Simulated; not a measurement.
## LaP from a semilocal functional to hybrids

```xyz
2
Lattice="0.0000 3.0125 3.0125 3.0125 0.0000 3.0125 3.0125 3.0125 0.0000" Properties=species:S:1:pos:R:3 pbc="T T T"
La    3.0125    3.0125    3.0125
P     0.0000    0.0000    0.0000
```

All runs: unnamed code, plane waves and PAW, scalar-relativistic (no spin–orbit coupling), 6×6×6 k-mesh, Gaussian smearing of 0.05 eV, no spin polarisation. Semilocal reference PBE: gap zero (metallic on this mesh), pressure 1.1 GPa. The hybrids carry no U.

(1) How do gap and pressure depend on the exact exchange?

## Answers

(1) 
```json
{"functional": "HSE06-type hybrid with an exact-exchange fraction of 0.15", "gap": "zero (metallic on this mesh)", "pressure (GPa)": "0.9", "cutoff (eV)": "420", "core-seconds": "96"}
{"functional": "HSE06-type hybrid with an exact-exchange fraction of 0.35 and a screening parameter of 0.3 Å⁻¹", "gap": "0.07 eV", "pressure (GPa)": "1.0", "cutoff (eV)": "420", "core-seconds": "100"}
{"functional": "HSE06", "gap": "0.09 eV", "pressure (GPa)": "1.0", "cutoff (eV)": "420", "core-seconds": "100"}
{"functional": "HSE06-type hybrid with an exact-exchange fraction of 0.3", "gap": "0.17 eV", "pressure (GPa)": "1.0", "cutoff (eV)": "420", "core-seconds": "98"}
{"functional": "PBE0-type hybrid with an exact-exchange fraction of 0.2", "gap": "0.47 eV", "pressure (GPa)": "1.1", "cutoff (eV)": "420", "core-seconds": "98"}
{"functional": "PBE0 + D4", "gap": "0.66 eV", "pressure (GPa)": "-1.0", "cutoff (eV)": "420", "core-seconds": "100"}
```

In the PBE0 form, going from an exact-exchange fraction of 0.20 to 0.25 opens the gap by 0.19 eV, or 0.38 eV for each tenth. HSE06 has the same quarter of exact exchange as PBE0 but screens its long-range part, and its gap is 0.58 eV narrower. On shared hosts the hybrid runs at the reference's cutoff took roughly 42 to 45 times the core time of the semilocal one on the same mesh, with some more bands.

Caveats: core times come from shared hosts and scatter; filled bands differ between k-points; gaps are read on a coarse mesh; stress loosely converged.

Hardware for the timed runs behind this: 4 threads of Arm Neoverse N1. The machines were shared with other jobs. The program was a development build.
